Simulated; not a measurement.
Calculated with an electronic-structure code: SrCrO$_{3}$, settings compared

Input:

```yaml
crystal:
  lattice:
    - [3.76839874, 0.0, 0.0]
    - [0.0, 3.76839874, 0.0]
    - [0.0, 0.0, 3.76839874]
  atoms:
    - { symbol: Cr, position: [0.0, 0.0, 0.0], spin: 1.7 }
    - { symbol: O, position: [0.5, 0.0, 0.0] }
    - { symbol: O, position: [0.0, 0.5, 0.0] }
    - { symbol: O, position: [0.0, 0.0, 0.5] }
    - { symbol: Sr, position: [0.5, 0.5, 0.5] }
kpoints:
  mp_grid: { grid: [5, 5, 5], shift: [0, 0, 0] }
magnetization:
  spin_polarized: true
scf:
  occupations: { method: fermi_dirac }
hamiltonian:
  pseudopotentials: { kind: paw }
  xc: r2scan
basis:
  ecutwfc: 500
output:
  forces: true
  stress: true
  eigenvalues: true
```

The command:

```bash
dft run input.yaml --threads 1 --pin off --max-ram 2560MiB --backend cpu --events-out ev --progress --plain --runs-dir out
```

Origin of the cell: a known structure type with other elements, at an estimated volume, so it need not be a known compound.

The smearing width isn't typed, so it takes its default of 0.1 eV.

Output of this run (shortened):

```
Pseudopotentials: kind: paw
Pseudopotential: Cr, paw, valence charge 14, recommended cutoff 500 eV (meta_gga), Cr.paw
Pseudopotential: O, paw, valence charge 6, recommended cutoff 500 eV (meta_gga), O.paw
Pseudopotential: Sr, paw, valence charge 10, recommended cutoff 500 eV (meta_gga), Sr.paw
Functional definition: r2SCAN
  exchange = r2scan_x(k0 = k0, k1 = k1, a1 = a1)
  correlation = r2scan_c
Crystal: 5 atoms, lattice volume = 53.514 Å³
Basis set: ecut = 500 eV, 1357 PW (Γ), exchange–correlation on 120×120×120 points (64 copies of the dense FFT grid, shifted against one another)
Bands: 27, of which v1, the nominal top of the filled ones, is band 21 counted from 1 (20 counted from 0)
Symmetry: 48 space group operations
[… 13 lines left out …]
Initial density: superposition of atomic densities (chi_scale 0.1, normalization cell, long waves kept (reshape's long-wave potential 0.00 eV rms))
Starting moments: Σ|m| = 1.7 μB on 1 of 5 sites
Functional: x = r2scan, c = r2scan; τ floored in thin density (d = 2e-4 eV/Å³)
SCF iter   1: F=—  HF=-8649.978110 eV  Δρ=5.82e-2  dr2=6.26e0  dr2_τ=1.21e-1  dr2_m=1.31e-1  M=1.757 μB ∫|m|=1.818 μB
SCF iter   2: F=—  HF=-8649.638837 eV  Δρ=3.67e-2  dr2=2.63e0  dr2_τ=1.13e-2  dr2_m=4.94e-2  M=1.929 μB ∫|m|=1.965 μB  κ⁻¹=1.0e0(r=1)
SCF iter   3: F=—  HF=-8649.123354 eV  Δρ=1.57e-2  dr2=5.25e-1  dr2_τ=8.05e-3  dr2_m=7.54e-3  M=2.000 μB ∫|m|=2.037 μB  κ⁻¹=5.8e-2(r=2)
SCF iter   4: F=—  HF=-8649.083611 eV  Δρ=9.61e-3  dr2=2.17e-1  dr2_τ=3.24e-3  dr2_m=3.70e-4  M=2.000 μB ∫|m|=2.050 μB  κ⁻¹=2.5e-2(r=3)
SCF iter   5: F=—  HF=-8649.067355 eV  Δρ=4.61e-3  dr2=3.57e-2  dr2_τ=4.90e-4  dr2_m=7.93e-4  M=2.000 μB ∫|m|=2.085 μB
[… 7 lines left out …]
SCF iter  13: F=—  HF=-8649.080970 eV  Δρ=1.48e-5  dr2=2.10e-7  dr2_τ=7.87e-9  dr2_m=3.88e-9  M=2.000 μB ∫|m|=2.094 μB  κ⁻¹=7.3e-6(r=8)
SCF iter  14: F=—  HF=-8649.080970 eV  Δρ=1.01e-5  dr2=1.12e-7  dr2_τ=4.13e-9  dr2_m=1.14e-10  M=2.000 μB ∫|m|=2.094 μB  κ⁻¹=8.7e-7(r=8)
SCF iter  15: F=—  HF=-8649.080970 eV  Δρ=7.78e-6  dr2=8.00e-8  dr2_τ=9.75e-10  dr2_m=1.63e-9  M=2.000 μB ∫|m|=2.094 μB  κ⁻¹=6.5e-7(r=8)
SCF iter  16: F=—  HF=-8649.080970 eV  Δρ=2.25e-6  dr2=4.85e-9  dr2_τ=1.64e-10  dr2_m=2.34e-10  M=2.000 μB ∫|m|=2.094 μB  κ⁻¹=1.4e-5(r=8)
SCF iter  17: F=-8649.080970 eV  HF=-8649.080970 eV  Δρ=1.82e-6  dr2=3.72e-9  dr2_τ=1.01e-10  dr2_m=4.35e-11  M=2.000 μB ∫|m|=2.094 μB
SCF 1 converged in 17 iterations: F = -8649.080970 eV  dr2 = 3.72e-9
this state was not tested for a lower state beside it, because the mixer in use, unlike msr1, does not test its closes by its own steps (another_mixer; see scf.mixing.algorithm and scf.lower_state_search)
SCF converged after 17 iterations
Magnetization: 2.0000 μB (22.0000 up, 20.0000 down)
Absolute magnetization: 2.1000 μB (∫|ρ↑−ρ↓|, with the PAW one-centre terms)
Spin contamination: 0.0584 ħ² per cell (⟨S²⟩ above its minimum at these occupations)
Per-site moments (μB) at R_I (Å): [(1.651169, 0.777232), (0.003428, 0.777232), (0.003428, 0.777232), (0.003428, 0.777232), (-9.965e-6, 1.099172)]
Free energy (F): -8649.080970 eV
Harris-Foulkes:  -8649.080970 eV  (|F-HF|=1.96e-9)
Internal energy: -8648.966522 eV  (E = F + TS)
E sigma→0 (E₀):  -8649.023746 eV
Entropy (-TS):   -0.114448 eV (-22.890 meV/atom)
Fermi energy:    12.005647 eV
--- Per-component energies (eV) ---
  E_band       = -268.854497
  E_kinetic    = 1122.657109
  E_local      = -3076.173432  (includes V_loc(G=0)·N_el)
  E_nonlocal   = 420.913471
  E_hartree    = 1157.323412
  E_xc         = -524.998002
  E_vxc        = -698.975652  (∫ρ·V_xc dr)
  E_paw        = -4395.699777  (= ΣΔE_a)
  E_vpaw       = -393.839589  (= ΣTr[D̂ρ^β])
  E_aug_tail   = 0.003244  (compensation charges beyond the density's cutoff)
  E_vtau       = 41.910972  (kinetic-family band-sum trace: ∫τ·v_τ [+ j·A + Jᵃ·Aᵃ] dr)
  E_ewald      = -3352.478360
  E_core_change = -0.514187  (= ΣΔE_core)
[… 4 lines left out …]
  atom   1  Cr    -0.000000    -0.000000     0.000000
  atom   2  O      0.000000    -0.000000     0.000000
  atom   3  O      0.000000     0.000000     0.000000
  atom   4  O      0.000000    -0.000000     0.000000
  atom   5  Sr    -0.000000     0.000000     0.000000
  max |Σ_I F_I| component: 0.0 eV/Å
--- Stress (GPa, compression-positive) ---
        8.158235      -0.000000       0.000000
       -0.000000       8.158235       0.000000
        0.000000       0.000000       8.158235
  P = ⅓ Tr σ = 8.1582 GPa (81.582 kbar)
```

The same input was run again with these changes:

1. `hamiltonian.xc` r2scan → pbesol; `scf.occupations.method` fermi_dirac → tetrahedron
2. `accuracy` default → medium; `scf.mixing.preconditioner` default → kerker_dos
3. `scf.lower_state_search` default → "off"
4. `basis.ecutwfc` 500 → "400 K"; `scf.max_iter` default → 80

| run | end | SCF iterations | P (GPa) | max force component (eV/Å) | moment (μB) | ΔE(σ→0) (meV/atom) |
| --- | --- | --- | --- | --- | --- | --- |
| base | converged | 17 | 8.16 | 0.000 | 2.00 | 0 |
| 1 | converged | 18 | 3.63 | 0.000 | 1.96 | – |
| 2 | converged | 20 | 8.16 | 0.000 | 2.00 | 0.00 |
| 3 | converged | 16 | 8.16 | 0.000 | 2.00 | 0.00 |
| 4 | input refused | 0 | – | – | – | – |

Energies are compared only where functional, datasets, charge and starting cell are the same.

Caveats of the base run: one start, so the magnetic state may not be the lowest; the k mesh is coarse if the cell is a metal.

Run 1: forces and stress under tetrahedra may miss the slope of the energy.

The base run ran for 16 s on 1 thread of Intel(R) Xeon(R) 6975P-C (Granite Rapids), with other jobs on the host, peak memory 0.58 GiB, from the program's own first density.
